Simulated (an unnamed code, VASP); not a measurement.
## Cross-check of Ga26PtN27 (Pt_Ga) between VASP and the unnamed code

Wanted: the spread between two codes on one cell, functional and k mesh. The cell is taken from a series of runs on this material, whose earlier steps may have relaxed, scaled, displaced or heated it; both programs get it as it stands.

Main program and level: unnamed code; plane waves, with VASP 6.6.1 beside it; r2SCAN.

### 1. Set-up

The cell holds 54 atoms: 26 Ga, 27 N and 1 Pt. Cell: a = 9.542 Å, b = 9.542 Å, c = 9.542 Å, α = 60.0°, β = 60.0°, γ = 60.0°. It derives from GaN (GaN (F-43m)). Nearest the centre at fractional (0.333, 0.667, 0.667): Pt54 at 0.29 Å, N44 at 2.06 Å, N43 at 2.06 Å, N41 at 2.07 Å, N35 at 2.33 Å, Ga12 at 3.16 Å, Ga16 at 3.16 Å, Ga11 at 3.16 Å. The cell carries charge −1.

Structure file:

```xyz
54
Lattice="0.0000 6.7473 6.7473 6.7473 0.0000 6.7473 6.7473 6.7473 0.0000" Properties=species:S:1:pos:R:3 pbc="T T T"
Ga   13.4828    6.7507    6.7461
Ga    8.9891    2.2565    6.7461
Ga    4.5213   11.2177    6.7538
Ga    8.9892    6.7505    2.2520
Ga    4.4805    2.2587    2.2544
Ga    6.7326    4.5129    2.2543
Ga    4.5212    6.7582   11.2135
Ga    6.7326    2.2586    4.5083
Ga    8.9798   11.2164   11.2121
Ga   13.4844    9.0030    8.9985
Ga    8.9809    4.5191    8.9870
Ga   11.2196    6.7604    8.9868
Ga    8.9811    8.9915    4.5149
Ga    4.4833    4.5100    4.5053
Ga    6.7494    6.7599    4.5154
Ga   11.2198    8.9916    6.7555
Ga    6.7490    4.5194    6.7553
Ga   13.4847   11.2403   11.2359
Ga    8.9842    6.7559   11.2413
Ga   11.2469    9.0033   11.2357
Ga    8.9842   11.2458    6.7514
Ga    4.4948    6.7558    6.7513
Ga    6.7433    8.9975    6.7600
Ga   11.2469   11.2401    8.9989
Ga    6.7431    6.7641    8.9928
Ga    8.9746    8.9985    8.9938
N     1.1183    1.1267    1.1223
N     3.3644    3.3750    1.1272
N     5.6162    5.6288    1.1268
N     3.3643    1.1315    3.3708
N     5.6081    3.3842    3.3798
N     7.8605    5.6285    3.3707
N     5.6162    1.1313    5.6243
N     7.8604    3.3749    5.6239
N    10.3330    5.4032    5.3989
N     1.1269    3.3737    3.3695
N     3.3637    5.6292    3.3780
N     5.6190    7.8661    3.3695
N     3.3638    3.3828    5.6246
N     5.6111    5.6292    5.6247
N     7.7871    7.9549    5.5873
N     5.6189    3.3738    7.8617
N     7.7864    5.5908    7.9501
N    10.1472    7.9565    7.9510
N     1.1150    5.6262    5.6217
N     3.3669    7.8777    5.6217
N     5.6388   10.1015    5.6223
N     3.3669    5.6261    7.8733
N     5.6039    7.8871    7.8827
N     7.8523   10.1376    7.8828
N     5.6387    5.6268   10.0973
N     7.8524    7.8872   10.1327
N    10.1132   10.1014   10.0970
Pt    9.1653    6.5814    6.5761
```

### 2. The unnamed code: single point, r2SCAN

The unnamed code runs on its PAW soft_1 files.

With cell and atoms fixed, the geometry can't cause a difference; cores, projectors, grids and the points listed under the comparison can.

File input.yaml:

```yaml
crystal:
  checkpoint: "../qm1_M2.relax.run"
  host: checkpoint
total_charge: -1
basis:
  ecutwfc: 500
  xc_grid: 2
hamiltonian:
  xc: r2scan
  pseudopotentials: { kind: paw, paw: { folder: soft_1 } }
kpoints:
  mp_grid: { grid: [2, 2, 2], shift: [0.5, 0.5, 0.5] }
magnetization:
  spin_polarized: true
  initial_magnetization: 2
  spin_locking: { lock_magnetization: hard }
scf:
  occupations: { method: fixed }
  max_iter: 60
output:
  forces: true
  eigenvalues: true
  charged_corrections:
    epsilon: 6.0
    static_epsilon: 10.56
    defect_position: [0.333333, 0.666667, 0.666667]
  eigenstates: { localisation: true }
  populations: true
  efg: {}
checkpoint:
  read: "../qm1_M2.relax.run"
  write: "../qm1_M2.point.run"
  compress: false
  write_wavefunctions: false
  write_every: 100000
```

Started as:

```bash
> dft run input.yaml --threads 4 --pin off --max-ram 15073MiB --backend cpu --events-out ev --progress --plain --runs-dir out
```

Numbers of over 12 decimals in the logs are rounded to 6 here.

The log of the run:

```text
Warning: This run holds its total moment fixed (magnetization.spin_locking.lock_magnetization: hard) and mixes its density by anderson or broyden (scf.mixing.algorithm, typed or taken by auto). Slabs with a fixed moment have converged under broyden above another state at the same moment, at the default mixing steps and at smaller ones, and under scf.lower_state_search: standard, light or off a state that such a mixer [...]
crystal.checkpoint: the structure is that of <dir>, a `relax` run, at its step 12: its result, under r2scan at a charge of -1 e; 54 atoms read, 0 with a starting moment; crystal.structure_sha256 for this input is
Pt: output.efg is read without spin–orbit coupling, which moves field gradients at and beside such atoms by some per cent and up to a factor of two; PAW files take it under magnetization.noncollinear and magnetization.spin_orbit
Engine: dft, x86_64-unknown-linux-gnu
Pseudopotentials: kind: paw
Pseudopotential: Ga, paw, valence charge 13, recommended cutoff 500 eV (meta_gga), soft_1/Ga.paw
Pseudopotential: N, paw, valence charge 5, recommended cutoff 500 eV (meta_gga), soft_1/N.paw
Pseudopotential: Pt, paw, valence charge 18, recommended cutoff 500 eV (meta_gga), soft_1/Pt.paw
Functional definition: r2SCAN
  parameter k0 = 0.174
  parameter k1 = 0.065
  parameter a1 = 4.9479
  exchange = r2scan_x(k0 = k0, k1 = k1, a1 = a1)
  correlation = r2scan_c
Crystal: 54 atoms, lattice volume = 614.353 Å³
Basis set: ecut = 500 eV, 15593 PW (Γ), exchange–correlation on 144×144×144 points (8 copies of the dense FFT grid, shifted against one another)
Bands: 301, of which v1, the nominal top of the filled ones, is band 246 counted from 1 (245 counted from 0)
Symmetry: 1 space group operations
Space group: P1 (ITA 1), of the structure as read, at distance tolerance 8.5e-5 Å
Magnetic group: BNS 1.1 (UNI 1), of the structure as read, at distance tolerance 8.5e-5 Å
k-points: 4 of 8 (time reversal used)
Non-local potential: Ga, projectors of the file, l = 0: 2, l = 1: 2, l = 2: 3, l = 3: 1
Non-local potential: N, projectors of the file, l = 0: 2, l = 1: 2, l = 2: 1
Non-local potential: Pt, projectors of the file, l = 0: 3, l = 1: 2, l = 2: 2, l = 3: 1
PAW form: soft (Blöchl's): semilocal exchange-correlation on the pseudo side does not see the compensation charge
PAW frozen core: Ga, regenerated for the run's functional (the file was generated under x = pbe(κ = 0.804, μ = 0.219515), c = pbe(β = 0.066725))
PAW frozen core: N, regenerated for the run's functional (the file was generated under x = pbe(κ = 0.804, μ = 0.219515), c = pbe(β = 0.066725))
PAW frozen core: Pt, regenerated for the run's functional (the file was generated under x = pbe(κ = 0.804, μ = 0.219515), c = pbe(β = 0.066725))
PAW one-centre angular grid: Ga, 590 points (default); XC on 160 Gauss nodes
PAW one-centre angular grid: N, 302 points (default); XC on 160 Gauss nodes
PAW one-centre angular grid: Pt, 590 points (default); XC on 160 Gauss nodes
Initial density: read from a saved state, or passed on in memory by an earlier SCF of this step, an earlier step, the calling program or the single point that the run made first
Stability of the state it starts from, as read at its close in the collinear treatment: not read, because the mixer in use, unlike msr1, does not test its closes by its own steps (another_mixer); its run was given moments
Starting moments: Σ|m| = 2 μB on 54 of 54 sites; this step starts from the density that it was given
Initial wavefunctions: those read from a saved state, or passed on in memory by an earlier step or the calling program
Functional: x = r2scan, c = r2scan; τ floored in thin density (d = 2e-4 eV/Å³)
SCF iter   1: F=—  HF=-121493.076544 eV  |F-HF|=—  |Δ(HF+E_count)|=         —  Δρ=9.29e-7 (↑8.09e-7 ↓9.29e-7)  dr2=9.43e-9  dr2_τ=1.26e-10  dr2_m=1.98e-10  M=2.000 μB ∫|m|=2.194 μB  β_m=1.20  ethr=6.06e-12  ⟨swp⟩=3.5  Hψ=5954  notcnv=0
preconditioner: auto → Resta (q_TF=auto, 2.629 Å⁻¹)  ε∞=4.7  [insulator: Δε(μ)=0.523 eV  Ē_g=17.249 eV  n_scr=168 (ndim 8)  ℏωp=33.0 eV  f_vac=0.001  ε∞_Penn≈4.7]
spin=Collinear: Resta preconditioning applied to the charge; magnetization (m = ρ↑ − ρ↓) channel mixes plain (no charge-response kernel on spin).
[...]
k-point 2 ↑: bands = [... 242 lower, 9.5452, 9.7763, 10.5636, 10.8630, 11.0686, 13.5486, 13.9995, 14.1380, ... 51 higher]
  k-point 3 ↓: bands = [... 242 lower, 9.8133, 10.0257, 11.0817, 12.0161, 12.0808, 13.5917, 14.0544, 14.1825, ... 51 higher]
--- Löwdin populations: 54 sites ---
  site symbol       q [e]    m [muB]
     0     Ga     12.1755     0.0004
     1      N      5.8151     0.0006
     2     Ga     12.1753     0.0003
     3      N      5.8166     0.0044
     4     Ga     12.2164     0.0022
     5      N      5.8167     0.0046
     6     Ga     12.1753     0.0003
     7      N      5.8166     0.0045
     8     Ga     12.1802    -0.0001
     9      N      5.8159     0.0001
    10     Ga     12.1801    -0.0001
    11      N      5.8168     0.0040
    12     Ga     12.2164     0.0022
    13      N      5.8168     0.0046
    14     Ga     12.1802    -0.0001
    15      N      5.8168     0.0040
    16     Ga     12.2148     0.0036
    17      N      5.8402     0.1001
    18     Ga     12.1783    -0.0023
    19      N      5.8184     0.0266
    20     Ga     12.1935     0.0016
    21      N      5.8175     0.0007
    22     Ga     12.1937     0.0027
    23      N      5.8184     0.0268
[...]
46     Ga     12.1841    -0.0061
    47      N      5.8183    -0.0010
    48     Ga     12.1730    -0.0018
    49      N      5.8224     0.0217
    50     Ga     12.1842    -0.0062
    51      N      5.8182    -0.0010
    52     Ga     12.1836    -0.0045
    53      N      5.8233     0.0189
  spilling = 0.001951 (of n_electrons = 492.000000)
```

Elapsed: 2 min, on 4 threads of Intel Xeon Platinum 8259CL at 2.50GHz (Skylake/Cascade Lake), shared host; peak memory 4.8 GiB.

### 3. VASP: single point, r2SCAN

The same cell, functional and mesh now go to VASP, with its own data sets.

Lines of VASP's logs that name or quote its potential files are left out.

File INCAR:

```
SYSTEM = Ga26PtN27
PREC = Accurate
ENCUT = 580
EDIFF = 1E-06
NELM = 200
ISMEAR = 0
SIGMA = 0.01
LREAL = Auto
ALGO = Normal
METAGGA = R2SCAN
LASPH = .TRUE.
NELECT = 484
NBANDS = 280
ISPIN = 2
MAGMOM = 0 0 0 0 -0 -0 0 -0 0 -0 0 0 0 -0 0 0 0 -0 0 -0 0 0 0 -0 0 0 0 0 0 0 -0 0 0 0 0.09 0.02 0 0.02 0 -0 0.16 0.02 0.16 0.16 0 0 0.02 0 -0 -0 0.02 -0 0.01 0.69
LMAXMIX = 4
LORBIT = 11
LWAVE = .FALSE.
LCHARG = .FALSE.
ISIF = 2
ISYM = 0
NUPDOWN = 2
GGA_COMPAT = .FALSE.
LMIXTAU = .TRUE.
```

File POSCAR:

```
Ga26PtN27
1.0
    0.0000000000      6.7472908298      6.7472908298
    6.7472908298      0.0000000000      6.7472908298
    6.7472908298      6.7472908298      0.0000000000
Ga N Pt
26 27 1
Direct
    0.0010405087      0.9987890597      0.9994581824
    0.0009974981      0.9988311902      0.3334269956
    0.9967047805      0.0042547880      0.6658409800
    0.0009919310      0.3327750761      0.9994901047
    0.0024146991      0.3317052419      0.3323361766
    0.0025685725      0.3315359241      0.6662809520
    0.9967298622      0.6651914658      0.0048904934
    0.0025388304      0.6656191644      0.3321977736
    0.9966013634      0.6651215064      0.6657522600
    0.3347382568      0.9989118626      0.9995793191
    0.3353402251      0.9966089168      0.3344266611
    0.3355069225      0.9964005171      0.6664369530
    0.3353410802      0.3338069262      0.9972664595
    0.3358393526      0.3318845818      0.3325753336
    0.3353866570      0.3338278712      0.6664887284
    0.3354894931      0.6657294131      0.9971336542
    0.3353695296      0.6658248535      0.3344339408
    0.6663029385      0.9989370124      0.9995945375
    0.6679046900      0.9981477254      0.3333746956
    0.6663538354      0.9988662149      0.6680089784
    0.6678925861      0.3327139244      0.9988192634
    0.6678470148      0.3327536673      0.3334080271
    0.6679847690      0.3338948502      0.6655064459
    0.6663462091      0.6673579337      0.9995202589
    0.6679558058      0.6648510546      0.3345337850
    0.6682508509      0.6646979499      0.6654002732
    0.0837908981      0.0825451414      0.0831998824
    0.0843157232      0.0827383942      0.4158913050
    0.0844344915      0.0825674029      0.7497927471
    0.0843239680      0.4152477201      0.0833682911
    0.0856574874      0.4152516215      0.4159049935
    0.0843780853      0.4151810367      0.7498032591
    0.0844284776      0.7491359640      0.0832334187
    0.0843629866      0.7491462634      0.4158184755
    0.0347651002      0.7653990847      0.7660254693
    0.4161838684      0.0832020504      0.0838188496
    0.4182042623      0.0824405236      0.4160854180
    0.4162118511      0.0831754485      0.7496088375
    0.4182053710      0.4153979134      0.0831476617
    0.4181550589      0.4154696554      0.4161316158
    0.4264789662      0.4016002217      0.7525015616
    0.4162095138      0.7489524921      0.0838117313
    0.4264347876      0.7518327457      0.4021676722
    0.4268641938      0.7515409156      0.7523562257
    0.7508874088      0.0822932427      0.0829616038
    0.7508576085      0.0823167921      0.4166797076
    0.7473422881      0.0859327574      0.7497835444
    0.7508542477      0.4160280668      0.0829747629
    0.7533287529      0.4149409516      0.4155952162
    0.7534930173      0.4148031073      0.7489694814
    0.7473673658      0.7491246571      0.0865675562
    0.7534571405      0.7482899166      0.4154899537
    0.7473467827      0.7491024734      0.7497546456
    0.2958370719      0.6787871602      0.6795839103
```

File KPOINTS:

```
Points of the shifted mesh
8
Reciprocal
 0.2500000000  0.2500000000  0.2500000000 1
 0.2500000000  0.2500000000  0.7500000000 1
 0.2500000000  0.7500000000  0.2500000000 1
 0.2500000000  0.7500000000  0.7500000000 1
 0.7500000000  0.2500000000  0.2500000000 1
 0.7500000000  0.2500000000  0.7500000000 1
 0.7500000000  0.7500000000  0.2500000000 1
 0.7500000000  0.7500000000  0.7500000000 1
```

PAW data sets: Ga_d, N and Pt (PBE family, release 64).

Started as:

```bash
> export OMP_NUM_THREADS=3
> mpirun -np 1 vasp_std
```

The log of the run:

```text
[banner, memory and clock lines left out]
running    1 mpi-ranks, on    1 nodes
[...]
Offloading initialized ...    1 GPUs detected
[...]
|                                                                             |
|               ----> ADVICE to this user running VASP <----                  |
|                                                                             |
|     You enforced a specific xc type in the INCAR file but a different       |
|     [... a line on the potential file left out ...]
|     I HOPE YOU KNOW WHAT YOU ARE DOING!                                     |
|                                                                             |

 LDA part: xc-table for (None), standard interpolation
 POSCAR, INCAR and KPOINTS ok, starting setup
[...]
entering main loop
       N       E                     dE             d eps       ncg     rms          rms(c)
DAV:   1     0.980076899650E+04    0.98008E+04   -0.18635E+05  9208   0.352E+03
DAV:   2     0.196804329058E+04   -0.78327E+04   -0.74705E+04  8960   0.104E+03
DAV:   3    -0.358000664579E+03   -0.23260E+04   -0.21954E+04 10608   0.360E+02
DAV:   4    -0.707932311579E+03   -0.34993E+03   -0.33710E+03  9744   0.138E+02
DAV:   5    -0.755415314666E+03   -0.47483E+02   -0.46941E+02 15136   0.496E+01BRMIX: very serious problems
 the old and the new charge density differ
 old charge density:   483.00000 new  484.00000
    0.424E+01
DAV:   6    -0.615188109836E+03    0.14023E+03   -0.19956E+02 13712   0.631E+01    0.304E+01
DAV:   7    -0.617835580982E+03   -0.26475E+01   -0.55460E+01 10240   0.198E+01    0.132E+01
DAV:   8    -0.618617167930E+03   -0.78159E+00   -0.54813E+00 11688   0.140E+01    0.836E+00
DAV:   9    -0.618699598659E+03   -0.82431E-01   -0.99212E-01 12032   0.500E+00    0.487E+00
[...]
DAV:  21    -0.618771765268E+03    0.43499E-05   -0.11937E-06  5640   0.825E-03    0.125E-03
DAV:  22    -0.618771762694E+03    0.25737E-05   -0.55665E-07  5304   0.403E-03    0.511E-04
DAV:  23    -0.618771761800E+03    0.89362E-06   -0.41527E-07  5248   0.286E-03
   1 F= -.61877176E+03 E0= -.61877176E+03  d E =-.617913E-13  mag=     2.0000
```

From OUTCAR (step 3):

```text
  FREE ENERGIE OF THE ION-ELECTRON SYSTEM (eV)
  ---------------------------------------------------
  free  energy   TOTEN  =      -618.7717618005 eV

  energy  without entropy=     -618.7717618005  energy(sigma->0) =     -618.77176180

 magnetization (x)
# of ion       s       p       d       tot
------------------------------------------
    1        0.000   0.000   0.000   0.001
    2        0.000   0.000   0.000   0.001
    3        0.000   0.001   0.009   0.010
    4        0.000   0.000   0.000   0.001
    5       -0.000   0.000  -0.000  -0.000
    6       -0.000   0.000   0.000  -0.000
    7        0.000   0.001   0.009   0.010
    8       -0.000   0.000   0.000  -0.000
    9        0.001   0.002   0.008   0.011
   10       -0.000  -0.001   0.000  -0.001
   11       -0.002  -0.002   0.006   0.002
   12       -0.002  -0.002   0.006   0.003
   13       -0.002  -0.002   0.006   0.002
[...]
--------------------------------------------------
tot          0.058   0.682   0.931   1.671

[... 1 further part left out ...]
```

The run ends at a pressure of 5.90 GPa, with forces up to 0.052 eV/Å.

### 4. Comparison

Known differences besides the potentials themselves: VASP starts from the moments at which the unnamed code ended; VASP keeps PBE cores, the unnamed code makes them for the functional; fixed occupations in the unnamed code, narrow Gaussian smearing in VASP; the cutoff is 500 eV in the unnamed code and 580 eV in VASP (PREC = Accurate, projectors in real space); site moments are counted in spheres of each program's own size. Total energies have different zeros and are not compared.

The two programs side by side:

```csv
quantity,unnamed code,VASP,difference
"total moment, fixed by the input (μB)",2.00,2.00,0.00
moment on Pt54 (μB),0.69,0.97,-0.28
moment on N43 (μB),0.16,0.16,+0.01
moment on N41 (μB),0.16,0.16,+0.01
moment on N44 (μB),0.16,0.15,+0.01
moment on N35 (μB),0.09,0.08,+0.01
```

The largest component of a force difference here is 23 meV/Å. The cell carries a charge of -1 e against a uniform background, so its pressure also hangs on how the neutralising background is counted, and in a defect's cell a gap may be the spacing between its levels.

### 5. Results

```json
{
 "difference in moment on Pt54 (single point, r2SCAN)": "-0.28 μB",
 "r.m.s. force difference (single point, r2SCAN)": "7.4 meV/Å"
}
```

In words: The r.m.s. force difference is 7.4 meV/Å (single point, r2SCAN), within the 12 meV/Å picked in this series as the mark of a large difference. The data sets hold unlike numbers of valence electrons (492 in the unnamed code and 484 in VASP), so part of the differences may come from the potentials. Such differences can come from data sets, numerical settings and the points named under the comparisons, not from the functional's error against experiment.

[Lines on the potential files, build, host, timing and source positions are cut from VASP's logs without a mark.]

[Logs are printed without paths, hosts, clocks, repeated set-up lines and the standing remarks that a program may print on its own settings, such as how far it seeks lower states.]

[Hosts, paths, dates, database ids (printed as entryN), source tags and the programs' standing remarks are cut or masked in the printed files.]

[VASP runs that did not converge can be left out without a line of their own.]
